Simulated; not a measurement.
**LaPd₂O₄, a known structure type with other elements, at an estimated volume**

```xyz
14
Lattice="0.0000 6.0095 0.0000 6.0095 0.0000 0.0000 3.0047 3.0047 -5.0405" Properties=species:S:1:pos:R:3 pbc="T T T"
La    3.0047    4.5071   -3.7804
La    6.0095    4.5071   -1.2601
Pd    3.0047    3.0047    0.0000
Pd    4.5071    1.5024   -2.5203
Pd    3.0047    0.0000    0.0000
Pd    1.5024    1.5024   -2.5203
O     3.9278    3.2836   -1.7642
O     4.2283    8.4349   -4.2844
O     2.0817    5.7306   -1.7642
O     7.7907    6.5888   -4.2844
O     5.0864    5.7306   -3.2763
O     4.7859    0.5793   -0.7561
O     6.9325    3.2836   -3.2763
O     1.2235    2.4254   -0.7561
```

Level: r2SCAN, no spin polarisation; 500 eV; 6×6×6 Γ-centred mesh; fermi-dirac occupations (width 0.1 eV); the program, fixed geometry.

Forces: The largest is on O8 (and as large on other atoms): 0.35 eV/Å, components (0.34, -0.10, 0.05). It makes 67° with the line to a nearest neighbour, Pd4 at 2.01 Å.
Stress: The pressure is 0.1 GPa (compression positive), so with the atoms held at these fractions the cell is close to zero pressure. The principal stresses -1.4, -1.4, 3.2 GPa differ, so its shape would change too.
At the Fermi level: It is a metal, with about 8.1 states/eV a cell as the mean within 0.25 eV of the Fermi level, mostly Pd d (54 %) and O p (39 %).
Formation energy: -1.76 eV an atom against the elements' usual phases (free molecules for gases, crystals otherwise, with no correction for O₂ or N₂), so it is bound against them; other compounds may still compete. Relaxing would lower it.

Origin: a known structure type with other elements, at an estimated volume, so it need not be a known compound. Caveats: many states at the Fermi level without spin polarisation, so a magnetic state may lie lower; f levels without a U or exact exchange are poorly placed.

The run behind this (14 atoms in its input) took 2.3 min (wall time) on one thread (processor not recorded). The program was a development build.
